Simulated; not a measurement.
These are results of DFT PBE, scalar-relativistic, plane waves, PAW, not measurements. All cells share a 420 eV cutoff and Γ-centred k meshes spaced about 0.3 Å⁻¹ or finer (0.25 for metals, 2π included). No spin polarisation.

Temperature and zero-point effects are left out.

Two forms of YRu2Rh4 were relaxed alike.

A. Space group P-3m1 (No. 164), trigonal, a = 2.794 Å, c = 15.828 Å. Around Y lie 6 Y at 2.79 Å and 6 Rh at 3.03 Å; around Ru lie 6 Rh at 2.64–2.67 Å and 6 Ru at 2.79 Å; Rh on its first site is surrounded by 3 Ru at 2.67 Å, 6 Rh at 2.79 Å and 3 Y at 3.03 Å; around Rh on its second site lie 3 Ru at 2.64 Å and 9 Rh at 2.79 Å.

B. Space group I4/mmm (No. 139), tetragonal, a = 6.625 Å, c = 5.095 Å. Around Y lie 4 Rh at 2.82 Å, 8 Rh at 3.16 Å and 8 Ru at 3.55 Å; Ru has 2 Ru at 2.55 Å, 8 Rh at 2.71 Å and 4 Y at 3.55 Å; Rh has 4 Rh at 2.64–2.72 Å, 4 Ru at 2.71 Å, 1 Y at 2.82 Å and 2 Y at 3.16 Å.

**Question.** Which is lower in energy, and by how much?

**Answer.** B is lower, by 0.35 eV/atom. A has space group P-3m1 (No. 164), 15.3 Å³/atom and no gap on its mesh; B has space group I4/mmm (No. 139), 16.0 Å³/atom and no gap. Counting all near atoms (those within 1.25 times the shortest distance at each site; a plus sign parts nearer from farther groups), A has Y 12, Ru 12, Rh 12 and B has Y 4+8, Ru 10, Rh 9+2. The lower one is the more open, so pressure narrows the difference. Both come from trial cells of a structure search.

Trial moments fell under 0.15 μB along the way in P-3m1 and I4/mmm; another start might hold them. With atoms moved at random, B came back. A had no clear such test and can be a saddle point.

Wall times, where recorded: PBE single point (2 runs, 7 atoms), 11 to 15 s each on one thread; PBE cell relaxation (2 runs, 7 atoms), 60 to 66 s each on one thread; PBE phonon run, 15 min on 3 threads. They ran on Intel Xeon 6975P-C (Granite Rapids). Launch command of the longest: `dft run input.yaml --threads 3 --pin off --max-ram 7680MiB --backend cpu --events-out ev --progress --plain --runs-dir out`. The times give a sense of scale, and aren't a controlled comparison. The hosts were shared, and the program was a development build.
